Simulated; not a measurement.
YGa₃N₄, ordered on the wurtzite lattice (Cm) with 8 atoms a cell: a single-point calculation (PBE0). The cell was relaxed beforehand with r2SCAN.

```yaml
crystal:
  lattice:
    - [6.0882339252, -1.6676605341, -0.0248982169]
    - [6.0882339252, 1.6676605341, -0.0248982169]
    - [-2.6934145552, 0.0, 5.1299172265]
  atoms:
    - { symbol: Ga, position: [-0.0075246791, -0.0075246791, 0.3190982188] }
    - { symbol: Ga, position: [0.2532744351, 0.2532744351, 0.9150130747] }
    - { symbol: "N", position: [0.8106460684, 0.8106460684, 0.1174800335] }
    - { symbol: "N", position: [0.0619239713, 0.0619239713, 0.7243667539] }
    - { symbol: Ga, position: [0.5053389447, 0.5053389447, 0.8433084347] }
    - { symbol: "Y", position: [0.7527579926, 0.7527579926, 0.4258902845] }
    - { symbol: "N", position: [0.3270739846, 0.3270739846, 0.6864728033] }
    - { symbol: "N", position: [0.5465092825, 0.5465092825, 0.2183703967] }
kpoints:
  mp_grid: { grid: [4, 4, 4] }
  band_path:
    path:
      - [0.0, 0.0, 0.0]
      - [-0.2740312961, 0.2740312961, 0.0]
      - [0.2740312961, 0.7259687039, 0.0]
      - [0.5, 0.5, 0.0]
      - [0.5, 0.5, -0.5]
      - [0.2503713842, 0.7496286158, -0.5]
      - [-0.2503713842, 0.2503713842, -0.5]
      - [0.0, 0.0, -0.5]
      - [0.0, 0.5, -0.5]
    npoints: 1
hamiltonian:
  xc: pbe0
scf:
  occupations: { method: fixed }
  n_extra_bands: 6
output:
  forces: true
  stress: true
  eigenvalues: true
```

The output follows, shortened, with numbered blanks.
```
Pseudopotential: Ga, paw, valence charge 13, recommended cutoff 420 eV (normal)
Pseudopotential: N, paw, valence charge 5, recommended cutoff 420 eV (normal)
Pseudopotential: Y, paw, valence charge 11, recommended cutoff 420 eV (normal)
Functional definition: PBE0
Crystal: 8 atoms, lattice volume = 103.946 Å³
Basis set: ecut = 420 eV, 2037 PW (Γ)
Bands: 41, of which v1, the nominal top of the filled ones, is band 35 counted from 1 (34 counted from 0)
Symmetry: 2 space group operations
Space group: Cm (ITA 8)
k-points: 24 of 64 (time reversal used)
[warm-up without exact exchange]
SCF 1 stopped early in 4 iterations: F = -16738.247300 eV  dr2 = 7.78e-5
[exact exchange on]
SCF 2 stopped early in 7 iterations: F = -16742.164474 eV  dr2 = 1.57e-5
hybrid outer 1: dexx = +5.341e-2 eV, tail = 1.44e-4 eV
SCF 3 converged in 6 iterations: F = -16742.163571 eV  dr2 = 2.11e-9
hybrid outer 2: dexx = +4.253e-6 eV, tail = 6.54e-8 eV, Δε = 2.41e-3 eV, ΔF = 7.93e-3 eV/Å
Free energy (F): -16742.163571 eV
[1]
--- Forces (eV/Å), atoms counted from 1 ---
[2]
--- Stress (GPa, compression-positive) ---
       -0.640368       0.000000      -0.134574
        0.000000      -0.199222       0.000000
       -0.134574       0.000000      -0.702744
  P = ⅓ Tr σ = -0.5141 GPa (-5.141 kbar)
--- Band table (eV; the first three rows and the last of 24) ---
[3]
```

The rows of the band table are 0: (0, 0, 0) = Γ, 1: (0, 0, 1/4), 2: (0, 0, -1/2) = A, 23: (-1/2, -1/2, -1/2) = M₂.

Q: Give the withheld lines. They hold the Fermi energy and the band table, the forces.

A:
```
[1]
Fermi energy:    8.131947 eV
[2]
  atom   1  Ga    -0.01782      0.00000      0.00013
  atom   2  Ga      0.01935      0.00000      0.00007
  atom   3  N     -0.09069      0.00000      0.08336
  atom   4  N     -0.00403      0.00000      0.00964
  atom   5  Ga      0.01387      0.00000    -0.01140
  atom   6  Y       0.02800      0.00000      0.07228
  atom   7  N     -0.04507      0.00000    -0.19348
  atom   8  N       0.09647      0.00000      0.03936
[3]
  k-point 0: bands = […, 6.8761, 7.1692, 7.1916, 7.8052, 7.8215, 7.8293, 11.3273, 13.5979, 13.7749, 14.4658, …]
  k-point 1: bands = […, 6.3511, 6.9156, 7.1269, 7.2136, 7.8732, 7.9403, 12.6526, 13.5269, 14.3139, 15.1174, …]
  k-point 2: bands = […, 6.6263, 6.7255, 6.8339, 6.9304, 8.0266, 8.1319, 13.7587, 13.9633, 15.2317, 15.4190, …]
  k-point 23: bands = […, 6.6488, 6.8032, 7.2244, 7.2364, 7.7195, 7.7601, 13.5253, 14.2283, 15.3385, 15.5915, …]
```
The trailing digits, and the zero of the energies, depend on the potentials and thresholds.

The PBE0 gap is indirect, 3.20 eV (A to Γ), below the direct gap of 3.50 eV at Γ. The gap is the least over the mesh and the extra points. With the atoms held, the mean pressure is -0.5 GPa (compression positive). The stress of a hybrid is loosely converged here. The largest force is 0.20 eV/Å.

Run as `dft run input.yaml --threads 4 --pin off --max-ram 6451MiB --backend cpu --events-out ev --progress --plain --runs-dir out`. It took 2.4 min on 4 threads of Arm Neoverse V1, with other jobs on the host; peak host memory 2.5 GiB.

Simulation only: spin-unpolarised, and no claim that this is the phase found in nature.

The meshes of the hybrids are coarse, so their gaps aren't converged to the digits shown.
